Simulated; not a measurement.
Theory: DFT PBE, scalar-relativistic, plane waves, PAW, and for the lanthanide a 4f-in-core norm-conserving potential. All cells share a 630 eV cutoff and Γ-centred k meshes spaced about 0.3 Å⁻¹ or finer (0.25 for metals, 2π included). Collinear spin where magnetic atoms keep a moment.

Temperature and zero-point effects are left out.

Two relaxed structures of Dy2Ti:

A. (ferromagnetic moments up to 0.4 μB)

```yaml
crystal:
  lattice:
    - [5.25007, 0.00000, 0.00000]
    - [-2.62503, 4.54669, 0.00000]
    - [0.00000, 0.00000, 3.19320]
  atoms:
    - { symbol: Dy, position: [0.33333, 0.66667, 0.50000] }
    - { symbol: Dy, position: [0.66667, 0.33333, 0.50000] }
    - { symbol: Ti, position: [0.00000, 0.00000, 0.00000] }
```

B. (no moments)

```yaml
crystal:
  lattice:
    - [5.20316, 0.00000, 0.00000]
    - [0.00000, 5.20316, 0.00000]
    - [0.00000, 0.00000, 3.24464]
  atoms:
    - { symbol: Dy, position: [0.50000, 0.00000, 0.57062] }
    - { symbol: Dy, position: [0.00000, 0.50000, 0.42938] }
    - { symbol: Ti, position: [0.00000, 0.00000, 0.00000] }
```

Task: Which would you expect to be lower, and how large is the difference?

Result: A is lower, by 153 meV/atom. A has space group P6/mmm (No. 191), 25.4 Å³/atom and no gap on its mesh; B has space group P-4m2 (No. 115), 29.3 Å³/atom and no gap. Counting all near atoms (those within 1.25 times the shortest distance at each site), A has Dy 11, Ti 14 and B has Dy 6, Ti 10. Their magnetic states differ too, which can make part of the margin. The denser one is the lower, and pressure would at first widen the difference. Even the lower one lies +0.31 eV/atom against the reference forms of the elements (uncorrected), so neither is stable at this level. In A, around Dy lie 5 Dy at 3.03–3.19 Å and 6 Ti at 3.43 Å; Ti has 2 Ti at 3.19 Å and 12 Dy at 3.43 Å. In B, Dy has 2 Ti at 2.95 Å, 2 Ti at 3.19 Å, 2 Dy at 3.24 Å and 4 Dy at 3.71 Å; around Ti lie 4 Dy at 2.95 Å, 4 Dy at 3.19 Å and 2 Ti at 3.24 Å. Both come from trial cells of a structure search.

Trial moments fell under 0.15 μB along the way in P-4m2; another start might hold them. Cells relaxed within their symmetry can be saddle points.

The lanthanide is trivalent by construction, without f bands, f moments or other valences.

Wall-clock times, where recorded: PBE single point (3 atoms), 50 s on one thread; PBE phonon run, 6.4 min on 3 threads; PBE cell relaxation (2 runs, 3 atoms), 3.6 to 11 min each on one thread. They ran on Arm Neoverse V2. Launch command of the longest: `dft run input.yaml --threads 1 --pin off --max-ram 2816MiB --backend cpu --events-out ev --progress --plain --runs-dir out`. The times give a sense of scale, and aren't a controlled comparison. The hosts were shared with other jobs. The program was a development build.
